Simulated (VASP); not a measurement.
PrCrO3:

```
Pr Cr O
1.0
     3.89000    0.00000    0.00000
     0.00000    3.89000    0.00000
     0.00000    0.00000    3.89000
Pr Cr O
1 1 3
Direct
  0.00000 0.00000 0.00000
  0.50000 0.50000 0.50000
  0.00000 0.50000 0.50000
  0.50000 0.50000 0.00000
  0.50000 0.00000 0.50000
```

Measurements of this composition are mostly on another form, of space group No. 62.

Base run:

| Item | Value |
| --- | --- |
| Program | VASP 6.6.1 |
| Functional | LDA |
| Potentials or basis | VASP PAW PBE potentials, release 64 (Pr, Cr_pv, O) |
| Cutoff | 520 eV |
| k mesh | 5 × 5 × 5 |
| Occupations | fermi-dirac, width 0.05 eV |
| Spin | collinear spin, antiferromagnetic start |
| Starting moments | [2.0, -3.0, 0.0, 0.0, 0.0] μB |

Its results: band gap on the k mesh none (metal or under the smearing width); pressure -19.2 GPa; net moment -2.54 μB per cell; site moments Pr +0.04; Cr -2.32; O -0.02 μB.

Q: The run is repeated on the same cell with these changes: moments at the start from [2.0, -3.0, 0.0, 0.0, 0.0] to [3.5, -4.5, 0.0, 0.0, 0.0]. What comes out?

A: Band gap on the k mesh none (metal or under the smearing width); pressure -18.2 GPa; net moment -0.52 μB per cell; site moments Pr +1.96; Cr -2.31; O -0.05 μB.

Caveats: the magnetic or orbital state may not be the lowest; the PAW data sets were made with another functional, which shifts forces and pressure a little; spin-orbit coupling is left out, which moves the levels of the heavy elements; a cell with one magnetic atom can't hold antiferromagnetic order, which such compounds often take; without U or exact exchange the f levels are misplaced, which can close gaps and shift moments and volumes.

Run times: of two timed runs behind this (LDA single point; inputs of 5 atoms), the shorter took 2.5 min of wall time and the longer 3 min, on one MPI rank of Intel Xeon Platinum 8375C (Ice Lake). Launch command: `mpirun -np 1 vasp_std > vasp.out`. The hosts were shared with other jobs.
